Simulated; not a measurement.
**AsF₃, a known structure type with other elements, at an estimated volume**

```yaml
crystal:
  lattice:
    - [6.30083, 0.00000, 0.00000]
    - [0.00000, 6.76424, 0.00000]
    - [0.00000, 0.00000, 4.30845]
  atoms:
    - { symbol: As, position: [0.36700, 0.25000, 0.05900] }
    - { symbol: As, position: [0.13300, 0.75000, 0.55900] }
    - { symbol: As, position: [0.86700, 0.25000, 0.44100] }
    - { symbol: As, position: [0.63300, 0.75000, 0.94100] }
    - { symbol: F, position: [0.52500, 0.25000, 0.58400] }
    - { symbol: F, position: [0.97500, 0.75000, 0.08400] }
    - { symbol: F, position: [0.02500, 0.25000, 0.91600] }
    - { symbol: F, position: [0.47500, 0.75000, 0.41600] }
    - { symbol: F, position: [0.16600, 0.06600, 0.37700] }
    - { symbol: F, position: [0.33400, 0.93400, 0.87700] }
    - { symbol: F, position: [0.66600, 0.43400, 0.12300] }
    - { symbol: F, position: [0.83400, 0.56600, 0.62300] }
    - { symbol: F, position: [0.83400, 0.93400, 0.62300] }
    - { symbol: F, position: [0.66600, 0.06600, 0.12300] }
    - { symbol: F, position: [0.33400, 0.56600, 0.87700] }
    - { symbol: F, position: [0.16600, 0.43400, 0.37700] }
```

Method: r2SCAN, no spin polarisation; PAW, plane waves to 500 eV, 4×4×6 Γ-centred mesh, fermi-dirac occupations (width 0.1 eV), atoms fixed.

Stress: The pressure is -9.6 GPa (compression positive), so with the atoms held at these fractions the cell would first shrink. The principal stresses -14.6, -8.4, -5.8 GPa differ, so its shape would change too.
Forces: The largest is on F5 (and as large on other atoms): 0.58 eV/Å, components (0.29, 0.00, 0.50). It makes 76° with the line to a nearest neighbour, As3 at 2.24 Å.
Formation energy: -1.77 eV an atom against the elements' usual phases (free molecules for gases, crystals otherwise, with no correction for O₂ or N₂), so it is bound against them; other compounds may still compete. Relaxing would lower it.
Electronic structure: The gap is 4.13 eV, indirect (the least direct gap found is 4.26 eV). A semilocal functional usually gives too small a gap.

Origin: a known structure type with other elements, at an estimated volume, so it need not be a known compound.

Time and hardware: the run behind this (16 atoms in its input) took 3.7 min on one thread (processor not recorded). Command: `dft run input.yaml --threads 1 --pin off --max-ram 2560MiB --backend cpu --events-out ev --progress --plain --runs-dir out`. The program was a development build.
